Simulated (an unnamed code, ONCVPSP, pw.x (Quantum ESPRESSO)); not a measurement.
From atom to crystal: ONCV potential for Li (Z = 3)

```
Element                 : lithium
Generator               : ONCVPSP 4.0.1
Type                    : optimised norm-conserving Vanderbilt (ONCV)
Functional              : PBEsol
Relativity              : scalar-relativistic
Frozen core             : [He]
Valence charge          : 1
Reference configuration : 2s1
Partial waves           : 2s: rc 3.30 bohr, ncon 4, nbas 7, qcut 1.9 1/bohr, 1 projector; p scattering state at 0.14 Ha: rc 2.36 bohr, ncon 4, nbas 7, qcut 2.9 1/bohr, 2 projectors, debl 2.7 Ha
Local potential         : polynomial inside 1.70 bohr (lpopt 4, dvloc0 0 Ha)
Core correction         : polynomial model core, fcfact 0.2
```

Atomic tests: cutoffs needed: 1.4 Ha and 5.0 Ha (the cutoffs (Ha) at which the residual kinetic energy of the hardest occupied pseudo-wave falls to 1 and 0.1 mHa per electron) The cutoffs count occupied waves only; projector 2 of the p channel, the hardest unoccupied one, needs 26 Ha at the loose tolerance.; ghost test: no bound ghost flagged; no localised positive-energy state flagged; largest excitation error: -5.0 meV (all-electron minus pseudo) for 2s0 2p1, out of 2 test configurations.

Crystal test: fcc Li in pw.x 7.5, no spin, 13³ k-points, Fermi–Dirac smearing 0.01 Ry, cutoffs 50/200 Ry. The reference is all-electron LAPW (unnamed code) with the same functional, mesh and smearing; V0 and B0 come from Birch–Murnaghan fits to the pressures at five volumes. Errors are pseudo minus all-electron; Δ is the rms difference of the E(V) curves that follow from these fits, minima aligned, over ±6 % about the mean V0. Mesh and smearing are coarse, so the numbers serve the comparison and aren't converged zero-temperature values; the lattice is a test structure that the element need not adopt.

```json
{"V (Å³/atom)": "19.310", "P all-electron (GPa)": "0.70", "P pseudo (GPa)": "0.07"}
{"V (Å³/atom)": "19.818", "P all-electron (GPa)": "0.30", "P pseudo (GPa)": "-0.29"}
{"V (Å³/atom)": "20.326", "P all-electron (GPa)": "-0.05", "P pseudo (GPa)": "-0.61"}
{"V (Å³/atom)": "20.834", "P all-electron (GPa)": "-0.37", "P pseudo (GPa)": "-0.89"}
{"V (Å³/atom)": "21.342", "P all-electron (GPa)": "-0.65", "P pseudo (GPa)": "-1.14"}
```

All-electron: a0 = 4.327 Å (V0 = 20.25 Å³/atom), B0 = 13.5 GPa.

Pseudopotential: mean pressure error (GPa): -0.56; a0 (Å): 4.266; a0 error (%): -1.42; B0 error (%): +4.2; Δ (meV/atom): 2.6. The largest radius (3.30 bohr) exceeds half the bond length (2.89 bohr), so the spheres overlap, which is one possible source of error among others. This is a poor potential for the solid.

Task: At the middle volume, how do free energy and pressure move when the wave cutoff is lowered (ecutrho kept at four times it)?

Result:

| cutoff (Ry) | shift of F (meV/atom) | shift of P (GPa) |
| --- | --- | --- |
| 22 | +2.5 | -0.01 |
| 30 | +1.9 | +0.02 |
| 40 | +0.8 | -0.02 |

The run at the middle volume (84 k-points, 4 iterations) took about 3.5 s on one core of a shared host (Intel(R) Xeon(R) Gold 6455B, 64 threads, 503 GiB, load 19).
